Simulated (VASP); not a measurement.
A run of VASP 6.6.1 is set up as follows.

POSCAR

```
GeH
1.0
    4.0701620000      0.0000000000      0.0000000000
   -2.0350810000      3.5248640000      0.0000000000
    0.0000000000      0.0000000000      5.6600130000
Ge H
2 2
Direct
    0.3333330000      0.6666670000      0.5648020000
    0.6666670000      0.3333330000      0.4351980000
    0.3333330000      0.6666670000      0.8386330000
    0.6666670000      0.3333330000      0.1613670000
```

Contents of INCAR.step1:

```
ALGO     = Normal         # electronic algorithm
EDIFF    = 1E-8           # SCF threshold, eV
EDIFFG   = -0.002         # ionic threshold
ENCUT    = 600            # plane-wave cutoff, eV
GGA      = PE             # functional
IBRION   = 2              # ionic algorithm
ISIF     = 3              # what is computed and relaxed
ISMEAR   = 0              # smearing method
LASPH    = True           # aspherical terms in the spheres
LCHARG   = False          # write CHGCAR
LREAL    = False          # projectors in reciprocal space
LWAVE    = False          # write WAVECAR
NELM     = 100            # most SCF steps
NSW      = 40             # ionic steps
PREC     = Accurate       # precision mode
SIGMA    = 0.05           # smearing width, eV
```

The input INCAR.step2:

```
ALGO     = Normal         # electronic algorithm
EDIFF    = 1E-8           # SCF threshold, eV
ENCUT    = 600            # plane-wave cutoff, eV
GGA      = PE             # functional
IBRION   = 6              # ionic algorithm
ISIF     = 2              # what is computed and relaxed
ISMEAR   = 0              # smearing method
LASPH    = True           # aspherical terms in the spheres
LCHARG   = False          # write CHGCAR
LREAL    = False          # projectors in reciprocal space
LWAVE    = False          # write WAVECAR
NELM     = 100            # most SCF steps
NFREE    = 2            
NSW      = 1              # ionic steps
POTIM    = 0.015          # step
PREC     = Accurate       # precision mode
SIGMA    = 0.05           # smearing width, eV
```

Contents of KPOINTS:

```
k-points
0
Gamma
  9 9 6
```

Potentials or basis: VASP PAW PBE potentials, release 64 (Ge_d, H).

Launch:

```console
$ cat potpaw_PBE.64/Ge_d/POTCAR potpaw_PBE.64/H/POTCAR > POTCAR
$ cp INCAR.step1 INCAR
$ mpirun -np 1 vasp_std > vasp.out
$ cp CONTCAR POSCAR
$ cp INCAR.step2 INCAR
$ mpirun -np 1 vasp_std > vasp.out
```

What does it give for the highest phonon frequency at Γ, LO-TO splitting left out?

2016 cm⁻¹.

What does it give for the relaxed cell?

a = 4.070 Å, b = 4.070 Å, c = 5.922 Å, α = 90.00°, β = 90.00°, γ = 120.00°.

Estimate the relaxed volume.

21.24 Å³/atom.

The path:
| step | energy change (eV) | largest force (eV/Å) | pressure (GPa) | volume (Å³) |
| --- | --- | --- | --- | --- |
| 1 | 0.0000 | 0.0059 | 0.05 | 81.20 |
| 2 | 0.0000 | 0.0117 | 0.02 | 81.28 |
| 3 | 0.0000 | 0.0218 | -0.04 | 81.42 |
| 4 | 0.0000 | 0.0193 | -0.05 | 81.44 |
| 5 | -0.0001 | 0.0169 | -0.05 | 81.51 |
| 6 | -0.0001 | 0.0428 | -0.06 | 81.66 |
| 7 | -0.0001 | 0.0293 | -0.07 | 81.58 |
| 8 | -0.0001 | 0.0289 | -0.06 | 81.59 |
| 9 | -0.0001 | 0.0275 | -0.05 | 81.62 |
| 10 | -0.0002 | 0.0248 | -0.04 | 81.69 |
| 11 | -0.0004 | 0.0196 | -0.01 | 81.82 |
| 12 | -0.0006 | 0.0093 | 0.04 | 82.07 |
| 13 | -0.0008 | 0.0105 | 0.16 | 82.58 |
| 14 | -0.0009 | 0.0172 | 0.19 | 82.75 |
| 15 | -0.0009 | 0.0179 | 0.19 | 82.87 |
| 16 | -0.0011 | 0.0199 | 0.14 | 83.22 |
| 17 | -0.0013 | 0.0231 | 0.07 | 83.91 |
| 18 | -0.0014 | 0.0279 | -0.05 | 85.30 |
| 19 | -0.0014 | 0.0242 | -0.01 | 84.82 |
| 20 | -0.0014 | 0.0163 | 0.01 | 84.99 |
| 21 | -0.0014 | 0.0039 | 0.00 | 84.94 |
| 22 | -0.0014 | 0.0033 | 0.00 | 84.93 |
| 23 | -0.0014 | 0.0024 | 0.00 | 84.94 |
| 24 | -0.0014 | 0.0010 | 0.00 | 84.95 |

Cost: the PBE phonon run behind this took 54 min (wall time) on one MPI rank of Intel Xeon Platinum 8488C (Sapphire Rapids). The host was shared with other jobs.
